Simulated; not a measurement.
**Eigenvalues along a path: VRu**

```yaml
crystal:
  lattice:
    - [2.72903, 0.00000, 0.00000]
    - [0.00000, 2.72903, 0.00000]
    - [0.00000, 0.00000, 2.72841]
  atoms:
    - { symbol: V, position: [0.50000, 0.50000, 0.50000] }
    - { symbol: Ru, position: [0.00000, 0.00000, 0.00000] }
```

The base volume is that of a database entry, with shape and atoms relaxed on PAW files at held volume, so it needn't be at zero pressure; the structure needn't be the stable phase, at rest or compressed.

All numbers are r²SCAN results (scalar-relativistic) from the program, with a Γ-centred 12×12×12 k mesh, Fermi–Dirac smearing of 0.05 eV, spin-polarised from start moments V1 1.5 μB. Methods: LAPW: all electrons, basis error target 1 meV/atom.

This run: volume at 0.75 of the series' base cell.

The start moments died away, and the runs ended non-magnetic.

Path points, in fractions of the reciprocal vectors: Γ (0.000, 0.000, 0.000), X (0.000, 0.500, 0.000), M (0.500, 0.500, 0.000), Z (0.000, 0.000, 0.500), R (0.000, 0.500, 0.500), A (0.500, 0.500, 0.500). Levels in eV from the Fermi level; bands 20 to 30, counted from the lowest band of the run. The gap is zero, the pressure 130.5 GPa.

```
# k(1/Å) point b20 b21 b22 b23 b24 b25 b26 b27 b28 b29 b30
0.000 Γ -9.59 -8.73 -8.73 -3.15 -3.15 -3.15 0.95 0.95 3.41 3.41 3.41
0.192 - -9.39 -8.63 -8.53 -3.19 -3.18 -3.07 0.72 1.03 3.02 3.02 3.27
0.384 - -8.82 -8.33 -7.95 -3.26 -3.26 -2.85 0.07 1.27 2.11 2.11 2.90
0.576 - -8.05 -7.84 -7.03 -3.33 -3.33 -2.48 -0.86 1.08 1.08 1.63 2.34
0.767 - -7.27 -7.22 -5.91 -3.37 -3.36 -2.03 -1.91 0.18 0.18 1.70 2.10
0.959 - -6.67 -6.58 -4.92 -3.35 -3.35 -2.84 -1.56 -0.45 -0.45 1.10 2.67
1.151 X -6.45 -6.26 -4.51 -3.33 -3.33 -3.27 -1.33 -0.69 -0.68 0.82 3.24
1.343 - -6.49 -6.05 -5.10 -3.59 -3.57 -2.32 -2.22 -0.58 0.34 1.14 3.30
1.535 - -6.80 -6.14 -5.26 -4.17 -3.46 -2.99 -1.07 -0.31 1.57 1.87 3.41
1.727 - -7.19 -7.08 -4.80 -4.42 -3.98 -2.01 -0.07 0.03 2.64 2.72 3.46
1.919 - -7.80 -7.55 -5.31 -5.15 -2.37 -0.75 0.37 0.70 3.24 3.48 3.48
2.110 - -8.25 -7.80 -5.64 -5.60 -0.62 0.62 0.62 1.19 2.55 3.11 4.00
2.302 M -8.40 -7.89 -5.75 -5.75 0.62 0.72 1.32 1.70 1.70 2.31 4.19
2.574 - -8.11 -7.72 -5.61 -5.37 -1.34 0.04 0.80 1.24 1.59 3.55 4.13
2.845 - -7.52 -7.31 -5.19 -4.28 -3.73 -1.81 -0.18 0.76 1.36 2.05 3.98
3.116 - -7.53 -7.00 -5.79 -4.58 -3.37 -2.76 -0.22 0.39 0.54 1.14 3.78
3.388 - -8.22 -7.77 -7.38 -3.91 -3.49 -2.20 0.28 0.63 1.01 1.07 3.59
3.659 - -9.19 -8.48 -8.39 -3.36 -3.23 -2.85 0.68 0.96 2.41 2.65 3.45
3.930 Γ -9.59 -8.73 -8.73 -3.15 -3.15 -3.15 0.95 0.95 3.41 3.41 3.41
4.122 - -9.39 -8.63 -8.53 -3.18 -3.18 -3.08 0.72 1.03 3.02 3.02 3.27
4.314 - -8.82 -8.33 -7.95 -3.26 -3.26 -2.85 0.07 1.27 2.11 2.11 2.90
4.506 - -8.05 -7.84 -7.02 -3.33 -3.33 -2.49 -0.86 1.08 1.08 1.63 2.34
4.698 - -7.27 -7.22 -5.91 -3.37 -3.37 -2.03 -1.90 0.18 0.18 1.70 2.10
4.890 - -6.67 -6.58 -4.92 -3.35 -3.35 -2.84 -1.57 -0.46 -0.46 1.10 2.67
5.082 Z -6.44 -6.25 -4.51 -3.33 -3.33 -3.27 -1.34 -0.69 -0.69 0.82 3.25
5.274 - -6.49 -6.05 -5.10 -3.60 -3.57 -2.33 -2.22 -0.58 0.34 1.13 3.30
5.466 - -6.80 -6.14 -5.26 -4.18 -3.46 -2.99 -1.07 -0.31 1.56 1.87 3.42
5.657 - -7.19 -7.08 -4.80 -4.43 -3.98 -2.01 -0.06 0.04 2.64 2.72 3.46
5.849 - -7.80 -7.55 -5.31 -5.15 -2.37 -0.75 0.38 0.70 3.24 3.48 3.48
6.041 - -8.25 -7.80 -5.64 -5.60 -0.62 0.62 0.62 1.19 2.55 3.11 4.00
6.233 R -8.40 -7.89 -5.76 -5.76 0.62 0.72 1.33 1.70 1.70 2.31 4.19
6.425 - -8.25 -7.63 -5.79 -5.79 0.63 0.75 0.98 0.98 1.39 2.32 5.03
6.617 - -7.83 -6.91 -5.86 -5.86 -0.20 -0.20 0.66 0.81 1.56 2.34 6.59
6.809 - -7.24 -5.93 -5.93 -5.81 -1.30 -1.30 0.70 0.87 1.81 2.37 8.30
7.000 - -6.62 -5.97 -5.97 -4.55 -2.18 -2.18 0.75 0.89 2.10 2.40 10.02
7.192 - -6.14 -5.97 -5.97 -3.45 -2.77 -2.77 0.78 0.84 2.34 2.42 11.62
7.384 A -5.96 -5.96 -5.96 -2.98 -2.98 -2.98 0.79 0.79 2.43 2.43 12.52
7.655 - -6.28 -5.97 -5.95 -3.35 -3.15 -2.63 0.82 0.85 2.27 2.38 10.92
7.927 - -6.74 -5.94 -5.88 -4.18 -3.65 -2.14 0.80 1.00 1.74 2.32 8.79
8.198 - -6.81 -5.79 -5.65 -5.03 -4.20 -2.03 0.46 0.77 1.35 2.37 6.63
8.469 - -6.29 -5.92 -5.70 -5.18 -3.96 -2.32 -0.53 -0.06 1.55 2.26 4.60
8.741 - -6.29 -6.12 -5.30 -4.40 -2.83 -2.76 -1.97 -0.51 0.78 1.41 3.43
9.012 Z -6.44 -6.25 -4.51 -3.33 -3.33 -3.27 -1.34 -0.69 -0.69 0.82 3.25
```

Run time: the run behind this (2 atoms in its input) took 5.2 min of wall time on one thread of Arm Neoverse V1, with a peak memory of 1.3 GiB. Command: `dft run input.yaml --threads 1 --pin off --max-ram 2048MiB --backend cpu --events-out ev --progress --plain --runs-dir out`. The host was shared, so the time is rough. The program was a development build.
